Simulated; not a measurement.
Computed with DFT PBE, scalar-relativistic, plane waves, PAW. Cutoff 420 eV, Γ-centred meshes of about 0.25 Å⁻¹ or finer for metals and 0.3 Å⁻¹ for insulators (2π included), Gaussian smearing. No spin polarisation.

Temperature and zero-point effects are left out.

Two relaxed structures of Bi2Se3:

A.

```
CELL_PARAMETERS angstrom
4.18493 0.00000 0.00000
-2.09246 3.62425 0.00000
0.00000 0.00000 10.68594
ATOMIC_POSITIONS crystal
Bi 0.66667 0.33333 0.81748
Bi 0.33333 0.66667 0.18252
Se 0.66667 0.33333 0.32910
Se 0.33333 0.66667 0.67090
Se 0.00000 0.00000 0.00000
```

B.

```
CELL_PARAMETERS angstrom
4.13352 0.00000 0.00000
-2.06676 3.57973 0.00000
0.00000 0.00000 10.80661
ATOMIC_POSITIONS crystal
Bi 0.00000 0.00000 0.66508
Bi 0.00000 0.00000 0.28553
Se 0.66667 0.33333 0.13809
Se 0.33333 0.66667 0.81591
Se 0.33333 0.66667 0.47038
```

Question: Which is lower in energy, and by how much?

Answer: A is lower, by 69 meV/atom. A has space group P-3m1 (No. 164), 32.4 Å³/atom and a gap of 0.78 eV on its mesh; B has space group P3m1 (No. 156), 32.0 Å³/atom and a gap of 0.79 eV. Counting Se atoms around Bi (those within 1.25 times the shortest such distance or 1.15 times the sum of covalent radii; a plus sign parts nearer from farther groups; a slash parts the counts of unlike sites), A has Bi 6 and B has Bi 3+3/6. Both come from trial cells of a structure search.

Weakly bound directions are ill-defined at this level, which has no dispersion term (P-3m1, P3m1), and this can change margins and order among such cells. These runs have no spin–orbit coupling, which can matter for Bi. Kohn–Sham gaps at this level usually fall short of measured ones. The missing spin–orbit coupling can work the other way here. With atoms moved at random, A and B came back.

Wall time of the runs, where recorded: PBE cell relaxation (2 runs, 5 atoms), 1.8 to 5 min each on one thread; PBE phonon run, 8.9 min on 3 threads. They ran on Arm Neoverse V1. Launch command of the longest: `dft run input.yaml --threads 3 --pin off --max-ram 7680MiB --backend cpu --events-out ev --progress --plain --runs-dir out`. The times give a sense of scale, and aren't a controlled comparison. The hosts were shared, so the times are rough. The program was a development build.
